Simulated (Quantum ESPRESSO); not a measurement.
# ZnSe (Stilleite): zone-centre phonons, part 3 of 4

Which modes does ZnSe (Stilleite) have at the zone centre?

Quantum ESPRESSO 7.5; DFT LDA, scalar-relativistic, plane waves, JTH PAW pseudopotentials.

So far. Step 6 (Zone-centre analysis): The rule moves no optical mode by more than 0.1 cm⁻¹. Step 7 (The LO-TO splitting (1 0 0)): The field moves one mode, from 219 to 253 cm⁻¹; the others stay.

### 9. Zone-centre response, volume × 0.94

It starts from a fresh copy of the ground state of step 8.

The input, ph.in:

```
phonons
&inputph
   prefix = 'x'
   outdir = './tmp'
   fildyn = 's.dyn'
   tr2_ph = 1.0d-18
   epsil = .true.
/
0.000000000000 0.000000000000 0.000000000000
```

Command:

```
> OMP_NUM_THREADS=1 mpirun -n 4 ph.x -nk 4 -in ph.in > ph.out
```

The program printed:

```text
[banners, grids, parts of the stress and lines that vanish by symmetry left out]
[banner, memory and clock lines left out]
Program PHONON v.7.5

     ./tmp/x.save/

     file Zn.upf: wavefunction(s)  0S 0P 0P 3D 0D renormalized
     file Se.upf: wavefunction(s)  0S 4P 0P renormalized

     IMPORTANT: XC functional enforced from input :
     Exchange-correlation= PW
                           (   1   4   0   0   0   0   0)
     Any further DFT definition will be discarded
     Please, verify this is what you really want

     G-vector sticks info

     Check: negative core charge=   -0.000001

     negative rho (up, down):  5.941E-04 0.000E+00
     Reading collected, re-writing distributed wavefunctions in ./tmp/

     Number and degeneracy of irreps per q-point
       N         xq(1)         xq(2)         xq(3)   N irreps
       1   0.000000000   0.000000000   0.000000000       2
        3   3

     Calculation of q =    0.0000000   0.0000000   0.0000000

     phonons

     bravais-lattice index     =            2
     lattice parameter (alat)  =      10.3058  a.u.
     unit-cell volume          =     273.6408 (a.u.)^3
     number of atoms/cell      =            2
     number of atomic types    =            2
     kinetic-energy cut-off    =      60.0000  Ry
     charge density cut-off    =     480.0000  Ry
     convergence threshold     =      1.0E-18
     beta                      =       0.7000
     number of iterations used =            4
     Exchange-correlation= PW
                           (   1   4   0   0   0   0   0)

     celldm(1)=   10.30577  celldm(2)=    0.00000  celldm(3)=    0.00000
     celldm(4)=    0.00000  celldm(5)=    0.00000  celldm(6)=    0.00000

     crystal axes: (cart. coord. in units of alat)
               a(1) = ( -0.5000  0.0000  0.5000 )
               a(2) = (  0.0000  0.5000  0.5000 )
               a(3) = ( -0.5000  0.5000  0.0000 )

     reciprocal axes: (cart. coord. in units 2 pi/alat)
               b(1) = ( -1.0000 -1.0000  1.0000 )
               b(2) = (  1.0000  1.0000  1.0000 )
               b(3) = ( -1.0000  1.0000 -1.0000 )

     Atoms inside the unit cell:

     Cartesian axes

     site n.  atom      mass           positions (alat units)
        1  Zn     65.3800   tau(    1) = (    0.00000    0.00000    0.00000  )
        2  Se     78.9710   tau(    2) = (   -0.25000    0.25000    0.25000  )

     Computing dynamical matrix for
                    q = (   0.0000000   0.0000000   0.0000000 )

     25 Sym.Ops. (with q -> -q+G )

     G cutoff = 1291.3443  (  48671 G-vectors)     FFT grid: ( 54, 54, 54)
     G cutoff =  645.6722  (  17153 G-vectors)  smooth grid: ( 36, 36, 36)
     number of k points=    29
                       cart. coord. in units 2pi/alat
        k(    1) = (   0.0000000   0.0000000   0.0000000), wk =   0.0039062
        k(    2) = (  -0.1250000   0.1250000  -0.1250000), wk =   0.0312500
        k(    3) = (  -0.2500000   0.2500000  -0.2500000), wk =   0.0312500
        [... further k-points left out ...]

     PseudoPot. # 1 for Zn read from file:
     ./pseudo/Zn.upf
     Pseudo is Projector augmented-wave + core cor, Zval = 12.0
     Shape of augmentation charge: SINC**2
     Using radial grid of 1049 points,  6 beta functions with:
                l(1) =   0
                l(2) =   0
                l(3) =   1
                l(4) =   1
                l(5) =   2
                l(6) =   2
     Q(r) pseudized with 0 coefficients

     PseudoPot. # 2 for Se read from file:
     ./pseudo/Se.upf
     Pseudo is Projector augmented-wave + core cor, Zval =  6.0
     Shape of augmentation charge: BESSEL
     Using radial grid of 1059 points,  4 beta functions with:
                l(1) =   0
                l(2) =   0
                l(3) =   1
                l(4) =   1
     Q(r) pseudized with 0 coefficients

     Mode symmetry, T_d (-43m)  point group:

     Electric field:
     Dielectric constant
     Born effective charges as d Force / d E

     Atomic displacements:
     There are    2 irreducible representations

     Representation     1      3 modes -  To be done

     Representation     2      3 modes -  To be done

     Alpha used in Ewald sum =   2.8000

     negative rho (up, down):  5.941E-04 0.000E+00

     Electric Fields Calculation

      iter #   1   av.it.:   7.5
      thresh= 1.000E-02 alpha_mix =  0.700 |ddv_scf|^2 =  4.024E-08

      iter #   2   av.it.:  14.0
      thresh= 2.006E-05 alpha_mix =  0.700 |ddv_scf|^2 =  2.355E-09

      iter #   3   av.it.:  14.0
      thresh= 4.853E-06 alpha_mix =  0.700 |ddv_scf|^2 =  2.183E-11

      iter #   4   av.it.:  14.6
      thresh= 4.672E-07 alpha_mix =  0.700 |ddv_scf|^2 =  2.984E-13

      iter #   5   av.it.:  14.4
      thresh= 5.462E-08 alpha_mix =  0.700 |ddv_scf|^2 =  1.564E-14

      iter #   6   av.it.:  14.0
      thresh= 1.250E-08 alpha_mix =  0.700 |ddv_scf|^2 =  2.087E-17

      iter #   7   av.it.:  15.5
      thresh= 4.569E-10 alpha_mix =  0.700 |ddv_scf|^2 =  1.175E-18

      iter #   8   av.it.:  15.6
      thresh= 1.084E-10 alpha_mix =  0.700 |ddv_scf|^2 =  2.525E-21

     End of electric fields calculation

          Dielectric constant in cartesian axis

          (       7.796239326       0.000000000      -0.000000000 )
          (       0.000000000       7.796239326       0.000000000 )
          (      -0.000000000       0.000000000       7.796239326 )

          Effective charges (d Force / dE) in cartesian axis without acoustic sum rule applied (asr)

           atom    1  Zn    Mean Z*:        1.88599
      Ex  (        1.88599       -0.00000        0.00000 )
      Ey  (       -0.00000        1.88599        0.00000 )
      Ez  (        0.00000        0.00000        1.88599 )
           atom    2  Se    Mean Z*:       -1.93216
      Ex  (       -1.93216        0.00000       -0.00000 )
      Ey  (        0.00000       -1.93216        0.00000 )
      Ez  (        0.00000        0.00000       -1.93216 )

          Effective charges Sum: Mean:       -0.04618
             -0.04618        0.00000        0.00000
              0.00000       -0.04618        0.00000
             -0.00000        0.00000       -0.04618

          Effective charges (d Force / dE) in cartesian axis with asr applied:
           atom    1  Zn    Mean Z*:        1.90907
      E*x (        1.90907       -0.00000        0.00000 )
      E*y (       -0.00000        1.90907       -0.00000 )
      E*z (        0.00000       -0.00000        1.90907 )
           atom    2  Se    Mean Z*:       -1.90907
      E*x (       -1.90907        0.00000       -0.00000 )
      E*y (        0.00000       -1.90907        0.00000 )
      E*z (       -0.00000        0.00000       -1.90907 )

     Representation #   1 modes #   1   2   3

     Self-consistent Calculation

      iter #   1   av.it.:   7.2
      thresh= 1.000E-02 alpha_mix =  0.700 |ddv_scf|^2 =  2.910E-08

      iter #   2   av.it.:  14.3
      thresh= 1.706E-05 alpha_mix =  0.700 |ddv_scf|^2 =  1.228E-09

      iter #   3   av.it.:  14.3
      thresh= 3.504E-06 alpha_mix =  0.700 |ddv_scf|^2 =  5.558E-11

      iter #   4   av.it.:  14.3
      thresh= 7.455E-07 alpha_mix =  0.700 |ddv_scf|^2 =  3.002E-13

      iter #   5   av.it.:  14.6
      thresh= 5.479E-08 alpha_mix =  0.700 |ddv_scf|^2 =  6.634E-15

      iter #   6   av.it.:  14.8
      thresh= 8.145E-09 alpha_mix =  0.700 |ddv_scf|^2 =  1.074E-16

[...]
End of self-consistent calculation

     Convergence has been achieved

     Representation #   2 modes #   4   5   6

     Self-consistent Calculation

[...]
iter #   2   av.it.:  14.8
      thresh= 9.060E-05 alpha_mix =  0.700 |ddv_scf|^2 =  1.035E-08

      iter #   3   av.it.:  14.7
      thresh= 1.018E-05 alpha_mix =  0.700 |ddv_scf|^2 =  2.674E-10

      iter #   4   av.it.:  14.7
      thresh= 1.635E-06 alpha_mix =  0.700 |ddv_scf|^2 =  1.250E-11

      iter #   5   av.it.:  14.9
      thresh= 3.536E-07 alpha_mix =  0.700 |ddv_scf|^2 =  9.914E-14

      iter #   6   av.it.:  15.7
      thresh= 3.149E-08 alpha_mix =  0.700 |ddv_scf|^2 =  8.006E-16

      iter #   7   av.it.:  14.9
      thresh= 2.829E-09 alpha_mix =  0.700 |ddv_scf|^2 =  4.169E-17

      iter #   8   av.it.:  14.9
      thresh= 6.456E-10 alpha_mix =  0.700 |ddv_scf|^2 =  2.330E-19

     End of self-consistent calculation

     Convergence has been achieved

     Number of q in the star =    1
     List of q in the star:
          1   0.000000000   0.000000000   0.000000000

          Dielectric constant in cartesian axis

          (       7.796239326       0.000000000      -0.000000000 )
          (       0.000000000       7.796239326       0.000000000 )
          (      -0.000000000       0.000000000       7.796239326 )

          Effective charges (d Force / dE) in cartesian axis without acoustic sum rule applied (asr)

           atom    1  Zn    Mean Z*:        1.88599
      Ex  (        1.88599       -0.00000        0.00000 )
      Ey  (       -0.00000        1.88599        0.00000 )
      Ez  (        0.00000        0.00000        1.88599 )
           atom    2  Se    Mean Z*:       -1.93216
      Ex  (       -1.93216        0.00000       -0.00000 )
      Ey  (        0.00000       -1.93216        0.00000 )
      Ez  (        0.00000        0.00000       -1.93216 )

          Effective charges Sum: Mean:       -0.04618
             -0.04618        0.00000        0.00000
              0.00000       -0.04618        0.00000
             -0.00000        0.00000       -0.04618

          Effective charges (d Force / dE) in cartesian axis with asr applied:
           atom    1  Zn    Mean Z*:        1.90907
      E*x (        1.90907       -0.00000        0.00000 )
      E*y (       -0.00000        1.90907       -0.00000 )
      E*z (        0.00000       -0.00000        1.90907 )
           atom    2  Se    Mean Z*:       -1.90907
      E*x (       -1.90907        0.00000       -0.00000 )
      E*y (        0.00000       -1.90907        0.00000 )
      E*z (       -0.00000        0.00000       -1.90907 )

     Diagonalizing the dynamical matrix

     q = (    0.000000000   0.000000000   0.000000000 )

 **************************************************************************
     freq (    1) =      -0.058455 [THz] =      -1.949864 [cm-1]
     freq (    2) =      -0.058455 [THz] =      -1.949864 [cm-1]
     freq (    3) =      -0.058455 [THz] =      -1.949864 [cm-1]
     freq (    4) =       7.278694 [THz] =     242.791105 [cm-1]
     freq (    5) =       7.278694 [THz] =     242.791105 [cm-1]
     freq (    6) =       7.278694 [THz] =     242.791105 [cm-1]
 **************************************************************************

     Mode symmetry, T_d (-43m)  point group:

     freq (   1-   3) =         -1.9  [cm-1]   --> T_2  G_15 P_4   I+R
     freq (   4-   6) =        242.8  [cm-1]   --> T_2  G_15 P_4   I+R
```

Elapsed: 2 min, on 4 MPI ranks of Arm Neoverse V1, shared host; 7.9 min of CPU time.

Numbers from this step:

```yaml
miss_of_the_charge_sum_rule: 0.04617 e
largest_acoustic_frequency_at_the_zone_centre_before_the_sum_rule: -1.95 cm⁻¹
highest_optical_zone_centre_mode_no_lo_to_term: 242.8 cm⁻¹
lowest_optical_zone_centre_mode: 242.8 cm⁻¹
mean_high_frequency_dielectric_constant: 7.796
largest_born_charge_in_size_third_of_the_trace: 1.932 e
```

Born charge (rows field, columns displacement), before the sum rule (e), principal values of the symmetric part by kind of site:

| atom | atoms with these values | low | middle | high | mean |
| --- | --- | --- | --- | --- | --- |
| Zn1 | 1 | 1.89 | 1.89 | 1.89 | 1.89 |
| Se2 | 1 | -1.93 | -1.93 | -1.93 | -1.93 |

In full for Zn1:

```
1.89 0.00 0.00
0.00 1.89 0.00
0.00 0.00 1.89
```

High-frequency dielectric tensor:

```
7.80 0.00 0.00
0.00 7.80 0.00
0.00 0.00 7.80
```

The highest optical mode without the LO-TO term lies at 242.8 cm⁻¹.

### 10. Ground state, volume × 0.97

The input, scf.in:

```
&control
   calculation = 'scf'
   prefix = 'x'
   outdir = './tmp'
   pseudo_dir = './pseudo'
   tprnfor = .true.
   tstress = .true.
/
&system
   ibrav = 2
   celldm(1) = 10.41425584
   nat = 2
   ntyp = 2
   ecutwfc = 60.0
   ecutrho = 480.0
   occupations = 'fixed'
   nbnd = 11
/
&electrons
   conv_thr = 1.0d-12
   mixing_beta = 0.7
   electron_maxstep = 100
/
ATOMIC_SPECIES
 Zn     65.3800  Zn.upf
 Se     78.9710  Se.upf
ATOMIC_POSITIONS crystal
 Zn     0.000000000   0.000000000   0.000000000
 Se     0.250000000   0.250000000   0.250000000
K_POINTS automatic
 8 8 8 0 0 0
```

Command:

```
> OMP_NUM_THREADS=1 mpirun -n 4 pw.x -nk 4 -in scf.in > scf.out
```

The program printed:

```text
[banners, grids, parts of the stress and lines that vanish by symmetry left out]
[banner, memory and clock lines left out]
Program PWSCF v.7.5

[...]
kinetic-energy cutoff     =      60.0000  Ry
     charge density cutoff     =     480.0000  Ry
     scf convergence threshold =      1.0E-12
[...]
Exchange-correlation= SLA PW NOGX NOGC
                           (   1   4   0   0   0   0   0)
[...]
24 Sym. Ops. (no inversion) found
[...]
number of k points=    29
[...]
End of self-consistent calculation
[...]
highest occupied, lowest unoccupied level (ev):     6.8941    8.2770
!    total energy              =    -421.49975446 Ry
[...]
convergence has been achieved in  12 iterations
[...]
atom    1 type  1   force =     0.00000000    0.00000000    0.00000000
     atom    2 type  2   force =     0.00000000   -0.00000000    0.00000000
     Total force =     0.000000     Total SCF correction =     0.000000
[...]
total   stress  (Ry/bohr**3)                   (kbar)     P=       23.07
[...]
XML data file, charge density, pseudopotentials, collected wavefunctions
```

Run time: 9.5 s. Hardware: 4 MPI ranks; 38 s of CPU time.

Read from the output:

* volume per atom: 20.92 Å³
* pressure: 2.307 GPa
* gap on the k-mesh: 1.383 eV

### 11. Zone-centre response, volume × 0.97

It starts from a fresh copy of the ground state of step 10.

ph.in is that of step 9.

Command:

```
> OMP_NUM_THREADS=1 mpirun -n 4 ph.x -nk 4 -in ph.in > ph.out
```

The program printed:

```text
[banners, grids, parts of the stress and lines that vanish by symmetry left out]
[banner, memory and clock lines left out]
Program PHONON v.7.5

[...]
Exchange-correlation= PW
                           (   1   4   0   0   0   0   0)
[...]
kinetic-energy cut-off    =      60.0000  Ry
     charge density cut-off    =     480.0000  Ry
     convergence threshold     =      1.0E-18
[...]
Exchange-correlation= PW
                           (   1   4   0   0   0   0   0)
[...]
q = (   0.0000000   0.0000000   0.0000000 )
     25 Sym.Ops. (with q -> -q+G )
     G cutoff = 1318.6756  (  50237 G-vectors)     FFT grid: ( 54, 54, 54)
     G cutoff =  659.3378  (  17837 G-vectors)  smooth grid: ( 40, 40, 40)
     number of k points=    29
[...]
Mode symmetry, T_d (-43m)  point group:
[...]
Dielectric constant
[...]
End of electric fields calculation
          Dielectric constant in cartesian axis
[...]
Ey  (        0.00000        1.93744        0.00000 )
      Ez  (        0.00000       -0.00000        1.93744 )
           atom    2  Se    Mean Z*:       -1.98456
      Ex  (       -1.98456       -0.00000       -0.00000 )
      Ey  (       -0.00000       -1.98456       -0.00000 )
      Ez  (       -0.00000       -0.00000       -1.98456 )
          Effective charges Sum: Mean:       -0.04712
[...]
Effective charges (d Force / dE) in cartesian axis with asr applied:
           atom    1  Zn    Mean Z*:        1.96100
[...]
atom    2  Se    Mean Z*:       -1.96100
[...]
q = (    0.000000000   0.000000000   0.000000000 )
[...]
freq (    1) =      -0.067410 [THz] =      -2.248545 [cm-1]
     freq (    2) =      -0.067410 [THz] =      -2.248545 [cm-1]
     freq (    3) =      -0.067410 [THz] =      -2.248545 [cm-1]
     freq (    4) =       6.910152 [THz] =     230.497844 [cm-1]
     freq (    5) =       6.910152 [THz] =     230.497844 [cm-1]
     freq (    6) =       6.910152 [THz] =     230.497844 [cm-1]
[...]
Mode symmetry, T_d (-43m)  point group:
     freq (   1-   3) =         -2.2  [cm-1]   --> T_2  G_15 P_4   I+R
     freq (   4-   6) =        230.5  [cm-1]   --> T_2  G_15 P_4   I+R
```

Run time: 2.3 min. Hardware: 4 MPI ranks; 9 min of CPU time.

This step gave:

```yaml
miss_of_the_charge_sum_rule: 0.04712 e
largest_acoustic_frequency_at_the_zone_centre_before_the_sum_rule: -2.25 cm⁻¹
highest_optical_zone_centre_mode_no_lo_to_term: 230.5 cm⁻¹
lowest_optical_zone_centre_mode: 230.5 cm⁻¹
mean_high_frequency_dielectric_constant: 7.947
largest_born_charge_in_size_third_of_the_trace: 1.985 e
```

Born charge (rows field, columns displacement), before the sum rule (e), principal values of the symmetric part by kind of site:

| atom | atoms with these values | low | middle | high | mean |
| --- | --- | --- | --- | --- | --- |
| Zn1 | 1 | 1.94 | 1.94 | 1.94 | 1.94 |
| Se2 | 1 | -1.98 | -1.98 | -1.98 | -1.98 |

In full for Zn1:

```
1.94 0.00 0.00
0.00 1.94 0.00
0.00 0.00 1.94
```

The highest optical mode without the LO-TO term lies at 230.5 cm⁻¹, -12.3 from the run before.

### 12. Self-consistent run for the response, volume × 1.03

scf.in: that of step 10 with these lines changed.

```diff
@@ -10,3 +10,3 @@
    ibrav = 2
-   celldm(1) = 10.41425584
+   celldm(1) = 10.62470155
    nat = 2
```

Command:

```
> OMP_NUM_THREADS=1 mpirun -n 4 pw.x -nk 4 -in scf.in > scf.out
```

The program printed:

```text
[banners, grids, parts of the stress and lines that vanish by symmetry left out]
[banner, memory and clock lines left out]
Program PWSCF v.7.5

[...]
kinetic-energy cutoff     =      60.0000  Ry
     charge density cutoff     =     480.0000  Ry
     scf convergence threshold =      1.0E-12
[...]
Exchange-correlation= SLA PW NOGX NOGC
                           (   1   4   0   0   0   0   0)
[...]
24 Sym. Ops. (no inversion) found
[...]
number of k points=    29
[...]
End of self-consistent calculation
[...]
highest occupied, lowest unoccupied level (ev):     6.0646    7.1963
!    total energy              =    -421.49982624 Ry
[...]
convergence has been achieved in  11 iterations
[...]
atom    1 type  1   force =     0.00000000    0.00000000    0.00000000
     atom    2 type  2   force =     0.00000000    0.00000000    0.00000000
     Total force =     0.000000     Total SCF correction =     0.000000
[...]
total   stress  (Ry/bohr**3)                   (kbar)     P=      -20.33
[...]
XML data file, charge density, pseudopotentials, collected wavefunctions
```

Elapsed: 9.3 s, on 4 MPI ranks; 37 s of CPU time.

This step gave:

- volume per atom: 22.22 Å³
- pressure: -2.033 GPa
- gap on the k-mesh: 1.132 eV

[end of part 3 of 4]

[Host names and launcher messages were left out of these logs when they were recorded.]

[Logs are printed without paths, hosts, clocks, repeated set-up lines and the standing remarks that a program may print on its own settings, such as how far it seeks lower states.]

[Hosts, paths, dates, database ids (printed as entryN), source tags and the programs' standing remarks are cut or masked in the printed files.]
